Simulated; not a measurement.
**LiAlSe$_{2}$: single run**

The command:

```bash
dft run input.yaml --threads 1 --pin off --max-ram 2560MiB --backend cpu --events-out ev --progress --plain --runs-dir out
```

Input:

```yaml
crystal:
  lattice:
    - [0.0, 5.956467, 0.0]
    - [5.956467, 0.0, 0.0]
    - [2.978234, 2.978234, -5.481484]
  atoms:
    - { symbol: Se, position: [0.375, 0.35577, 0.75] }
    - { symbol: Se, position: [0.64423, 0.125, 0.25] }
    - { symbol: Se, position: [0.875, 0.89423, 0.75] }
    - { symbol: Se, position: [0.10577, 0.625, 0.25] }
    - { symbol: Al, position: [0.0, 0.0, 0.0] }
    - { symbol: Al, position: [0.75, 0.25, 0.5] }
    - { symbol: Li, position: [0.5, 0.5, 0.0] }
    - { symbol: Li, position: [0.25, 0.75, 0.5] }
  symmetry: { tolerance: 0.0003 }
kpoints:
  mp_grid: { grid: [4, 4, 4], shift: [0, 0, 0] }
magnetization:
  spin_polarized: false
scf:
  occupations: { method: gaussian, width: 0.0351 }
  mixing: { algorithm: anderson, beta: 0.5, ndim: 8 }
hamiltonian:
  pseudopotentials: { kind: paw }
  xc: pbe
basis:
  ecutwfc: 420
output:
  forces: true
  stress: true
  eigenvalues: true
  write_density: true
  write_potential: true
  elf: true
  volumetric_format: npy
```

Origin of the cell: a known structure type with other elements, at an estimated volume, so it need not be a known compound.

Output (shortened):

```
Pseudopotentials: kind: paw
Pseudopotential: Se, paw, valence charge 16, recommended cutoff 420 eV (normal), Se.paw
Pseudopotential: Al, paw, valence charge 3, recommended cutoff 420 eV (normal), Al.paw
Pseudopotential: Li, paw, valence charge 3, recommended cutoff 420 eV (normal), Li.paw
Functional definition: PBE
  exchange = pbe_x(kappa = kappa, mu = beta*pi^2/3)
  correlation = pbe_c(beta = beta)
Crystal: 8 atoms, lattice volume = 194.480 Å³
Basis set: ecut = 420 eV, 3775 PW (Γ), exchange–correlation on 80×80×96 points (8 copies of the dense FFT grid, shifted against one another)
Bands: 46, of which v1, the nominal top of the filled ones, is band 38 counted from 1 (37 counted from 0)
Symmetry: 8 space group operations
Space group: I-42d (ITA 122), of the structure as read, at distance tolerance 1.7e-3 Å
[… 7 lines left out …]
Initial density: superposition of atomic densities (neutral atoms: chi_scale 0, normalization atom), corrected by the library's trained network
Functional: x = pbe(κ = 0.804, μ = 0.219515), c = pbe(β = 0.066725)
SCF iter   1: F=—  HF=-23369.434746 eV  Δρ=5.37e-4  dr2=4.88e-4  defer=2
SCF iter   2: F=—  HF=-23369.435110 eV  Δρ=3.08e-4  dr2=1.38e-4  defer=8  κ⁻¹=1.0e0(r=1)
SCF iter   3: F=—  HF=-23369.435319 eV  Δρ=1.16e-4  dr2=2.11e-5  defer=8  κ⁻¹=4.6e-2(r=2)
SCF iter   4: F=—  HF=-23369.435356 eV  Δρ=3.30e-5  dr2=2.25e-6  defer=8  κ⁻¹=1.5e-3(r=3)
SCF iter   5: F=—  HF=-23369.435360 eV  Δρ=1.36e-5  dr2=2.31e-7  defer=8  κ⁻¹=4.6e-5(r=4)
SCF iter   6: F=-23369.435360 eV  HF=-23369.435360 eV  Δρ=3.77e-6  dr2=3.61e-8
SCF 1 converged in 6 iterations: F = -23369.435360 eV  dr2 = 3.61e-8
SCF converged after 6 iterations
Stability not checked: this state was not tested for a lower state beside it, because the mixer in use, unlike msr1, does not test its closes by its own steps (another_mixer; see scf.mixing.algorithm and scf.lower_state_search)
Free energy (F): -23369.435360 eV
Harris-Foulkes:  -23369.435360 eV  (|F-HF|=2.22e-8)
Internal energy: -23369.435360 eV  (E = F + TS)
E sigma→0 (E₀):  -23369.435360 eV
Fermi energy:    5.105036 eV
--- Per-component energies (eV) ---
  E_band       = -1871.859904
  E_kinetic    = 563.960801
  E_local      = -11528.094409  (includes V_loc(G=0)·N_el)
  E_nonlocal   = -2431.874515
  E_hartree    = 5578.570410
  E_xc         = -518.343297
  E_vxc        = -478.977622  (∫ρ·V_xc dr)
  E_paw        = -8620.339342  (= ΣΔE_a)
  E_vpaw       = 845.977465  (= ΣTr[D̂ρ^β])
  E_aug_tail   = -0.002277  (compensation charges beyond the density's cutoff)
  E_ewald      = -6413.312732
  E_smearing   = -0.000000  (= −TS)
  Σ components = -23369.435360   (vs F -23369.435360, Δ=0.00e0)
--- Forces (eV/Å), atoms counted from 1 ---
  atom   1  Se    -0.239954     0.000000    -0.000000
  atom   2  Se    -0.000000     0.239954     0.000000
  atom   3  Se     0.239954    -0.000000     0.000000
  atom   4  Se     0.000000    -0.239954    -0.000000
  atom   5  Al     0.000000    -0.000000    -0.000000
  atom   6  Al     0.000000    -0.000000    -0.000000
  atom   7  Li     0.000000    -0.000000    -0.000000
  atom   8  Li     0.000000    -0.000000    -0.000000
  max |Σ_I F_I| component: 9.26e-17 eV/Å
--- Stress (GPa, compression-positive) ---
       -1.495931       0.000000      -0.000000
        0.000000      -1.495931      -0.000000
       -0.000000      -0.000000      -1.304810
  P = ⅓ Tr σ = -1.4322 GPa (-14.322 kbar)
```

Time: 11 s on 1 thread of Arm Neoverse V1, with other jobs on the host, peak memory 0.41 GiB, from the program's own first density.
